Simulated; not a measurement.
Level of theory: DFT PBE, scalar-relativistic, plane waves, PAW. Settings: cutoff 420 eV, Γ-centred meshes spaced at most about 0.3 Å⁻¹, and about 0.25 Å⁻¹ or finer for metals (2π included), Gaussian smearing. No spin polarisation.

All energies are static (0 K, no zero-point motion).

**Question.** Which of these relaxed structures of Al3Cl is the lowest in energy?
A.

```cif
data_structure
_symmetry_space_group_name_H-M 'R-3c:H'
_symmetry_Int_Tables_number 167
_cell_length_a 6.5421
_cell_length_b 6.5421
_cell_length_c 12.9663
_cell_angle_alpha 90.000
_cell_angle_beta 90.000
_cell_angle_gamma 120.000
_cell_volume 480.59
loop_
_atom_site_label
_atom_site_type_symbol
_atom_site_symmetry_multiplicity
_atom_site_Wyckoff_symbol
_atom_site_fract_x
_atom_site_fract_y
_atom_site_fract_z
_atom_site_occupancy
Al1 Al 18 e 0.57421 0.66667 0.41667 1
Cl1 Cl 6 b 0.33333 0.66667 0.16667 1
```

B.

```cif
data_structure
_symmetry_space_group_name_H-M 'Immm'
_symmetry_Int_Tables_number 71
_cell_length_a 2.8799
_cell_length_b 4.7755
_cell_length_c 11.4793
_cell_angle_alpha 90.000
_cell_angle_beta 90.000
_cell_angle_gamma 90.000
_cell_volume 157.87
loop_
_atom_site_label
_atom_site_type_symbol
_atom_site_symmetry_multiplicity
_atom_site_Wyckoff_symbol
_atom_site_fract_x
_atom_site_fract_y
_atom_site_fract_z
_atom_site_occupancy
Al1 Al 4 j 0.00000 0.50000 0.71298 1
Al2 Al 2 a 0.00000 0.00000 0.00000 1
Cl1 Cl 2 d 0.00000 0.50000 0.00000 1
```

C.

```cif
data_structure
_symmetry_space_group_name_H-M 'P6/mmm'
_symmetry_Int_Tables_number 191
_cell_length_a 5.7103
_cell_length_b 5.7103
_cell_length_c 2.9631
_cell_angle_alpha 90.000
_cell_angle_beta 90.000
_cell_angle_gamma 120.000
_cell_volume 83.68
loop_
_atom_site_label
_atom_site_type_symbol
_atom_site_symmetry_multiplicity
_atom_site_Wyckoff_symbol
_atom_site_fract_x
_atom_site_fract_y
_atom_site_fract_z
_atom_site_occupancy
Al1 Al 3 g 0.50000 0.00000 0.50000 1
Cl1 Cl 1 a 0.00000 0.00000 0.00000 1
```

**Answer.** B. The next of these, A, lies 275 meV/atom higher. Forms: B Immm; A R-3c; C P6/mmm. Counting Al atoms around Cl (those within 1.25 times the shortest such distance or 1.15 times the sum of covalent radii; the shortest distance is added where it is long for a bond): B has Cl 2; A has Cl 6 from 2.8 Å; C has Cl 12 from 3.2 Å. All come from invented guesses. The lowest form computed isn't among them: it has space group P-3m1 (No. 164), 19.8 Å³/atom and lies 122 meV/atom below the best shown.

Cells relaxed within their symmetry can be saddle points. Some types were kept out of the candidates beforehand, so the set may lack a known form.
